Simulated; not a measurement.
Level of theory: DFT PBE, scalar-relativistic, plane waves, PAW. Settings: cutoff 420 eV, Γ-centred meshes spaced at most about 0.3 Å⁻¹, and about 0.25 Å⁻¹ or finer for metals (2π included), Gaussian smearing. No spin polarisation in the final relaxations.

These are static total energies at zero pressure. All come from trial cells, and lower structures may exist.

**Question.** Order these relaxed structures of Sc2GaN2 by energy, lowest first, with the energy over the lowest of them.
A. Space group P-1 (No. 2), triclinic, a = 3.623 Å, b = 6.445 Å, c = 7.262 Å, α = 100.4°, β = 104.1°, γ = 90.2°. Sc on its first site has 1 N at 2.02 Å, 3 N at 2.16–2.23 Å, 2 Ga at 3.06 Å and 3 Sc at 3.10–3.12 Å; Sc on its second site has 4 N at 2.09–2.22 Å, 2 Ga at 2.95–3.08 Å and 3 Sc at 3.08–3.10 Å; Ga is surrounded by 1 N at 2.08 Å, 1 Ga at 2.64 Å and 4 Sc at 2.95–3.08 Å; N on its first site has 1 Ga at 2.08 Å and 4 Sc at 2.16–2.23 Å; 1 more site not described.
B. Space group I4/mmm (No. 139), tetragonal, a = 3.999 Å, c = 10.534 Å. Sc has 4 N at 2.11 Å, 4 Sc at 3.12 Å and 5 Ga at 3.30–3.45 Å; Ga is surrounded by 10 Sc at 3.30–3.45 Å and 8 N at 3.31 Å; around N lie 4 Sc at 2.11 Å, 4 N at 2.83 Å and 4 Ga at 3.31 Å.
C. Space group P-3m1 (No. 164), trigonal, a = 3.599 Å, c = 7.657 Å. Sc is surrounded by 4 N at 2.08–2.19 Å, 3 Sc at 3.08 Å and 3 Ga at 3.40 Å; Ga is surrounded by 6 Sc at 3.40 Å, 6 N at 3.47 Å and 6 Ga at 3.60 Å; around N lie 4 Sc at 2.08–2.19 Å, 3 N at 2.96 Å and 3 Ga at 3.47 Å.
D. Space group I4/mmm (No. 139), tetragonal, a = 3.135 Å, c = 13.716 Å. Around Sc lie 5 N at 2.18–2.22 Å, 8 Sc at 3.14–3.16 Å and 4 Ga at 3.20 Å; Ga has 2 N at 2.37 Å, 4 Ga at 3.14 Å and 8 Sc at 3.20 Å; N is surrounded by 5 Sc at 2.18–2.22 Å and 1 Ga at 2.37 Å.

**Answer.** D (0 meV/atom), A (112 meV/atom), C (239 meV/atom), B (415 meV/atom). Forms: D I4/mmm; A P-1; C P-3m1; B I4/mmm. Counting N atoms around Ga and Sc (those within 1.25 times the shortest such distance or 1.15 times the sum of covalent radii, 1.27 where that leaves under three; the shortest distance is added where it exceeds 1.18 times the sum of covalent radii): D has Sc 5, Ga 2 from 2.4 Å; A has Sc 4, Ga 1; C has Sc 4, Ga 6 from 3.5 Å; B has Sc 4, Ga 8 from 3.3 Å.

Cells relaxed within their symmetry can be saddle points. The P-1 cell of Sc2GaN2 came from shaking the P-3m1 one. Some types were kept out of the candidates beforehand, so the set may lack a known form.

Cost: 4 of the runs behind this (PBE cell relaxation; inputs of 5 to 10 atoms) took 33 s to 6 min of wall time each, on one thread of Intel Xeon Gold 6455B (Sapphire Rapids). Launch command: `dft run input.yaml --threads 1 --pin off --max-ram 2560MiB --backend cpu --events-out ev --progress --plain --runs-dir out`. The hosts were shared, so the times are rough. The program was a development build.
